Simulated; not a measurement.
Put NaHgH₂ in P4/mmm (No. 123): Na on 1b; Hg on 1a; H on 2h. The cell of NaHgH₂ is invented: ordered mixture on the cation sites of caesium chloride (occupants of the shared sites, in ratio, Hg: 1, Na: 1).

Method: DFT PBE, scalar-relativistic, plane waves, PAW. Cutoff 420 eV, Γ-centred mesh, Gaussian smearing, no spin polarisation.

The zero of energy is the elements' standard structures at the same level (H₂ as a molecule); no fitted shifts are applied. The references include crystalline Hg.

**Question.** Give the relaxed lattice parameters and positions.

**Answer.**

Space group P4/mmm (No. 123). a = 3.704 Å, b = 3.704 Å, c = 6.142 Å, α = 90.00°, β = 90.00°, γ = 90.00°
```json
{"atom": "Na", "site": "1b", "symmetry": "4/mmm", "x": "0.0000", "y": "0.0000", "z": "0.5000"}
{"atom": "Hg", "site": "1a", "symmetry": "4/mmm", "x": "0.0000", "y": "0.0000", "z": "0.0000"}
{"atom": "H", "site": "2h", "symmetry": "4mm", "x": "0.5000", "y": "0.5000", "z": "0.4370"}
```

Na is surrounded by 8 H at 2.65 Å and 2 Hg at 3.07 Å; Hg is surrounded by 2 Na at 3.07 Å; H has 1 H at 0.77 Å and 4 Na at 2.65 Å. Another local minimum with the same sites may exist.

**Question.** And its energy and gap?

**Answer.** The energy over the elements is +0.13 eV/atom and the gap on the 12×12×8 mesh of the 4-atom cell is 0 eV (a metal). A positive value: parting into the elements would lower its energy.

The last run used Gaussian smearing of 0.10 eV. Spin–orbit coupling, which can matter for Hg, is left out. The cell is a metal run without spin; a magnetic state may lie lower. With hydrogen, zero-point motion can shift formation energies by some tens of meV/atom. A structure relaxed within its symmetry needn't be a true minimum.

Wall times with 4 atoms in the input, where recorded: PBE single point, 1.5 s; PBE cell relaxation (2 runs), 30 s to 5 min each. They ran on one thread of AMD EPYC 7R43 (Zen 3). Launch command: `dft run input.yaml --threads 1 --pin off --max-ram 2048MiB --backend cpu --events-out ev --progress --plain --runs-dir out`. The times give a sense of scale, and aren't a controlled comparison. The hosts were shared, and the program was a development build.
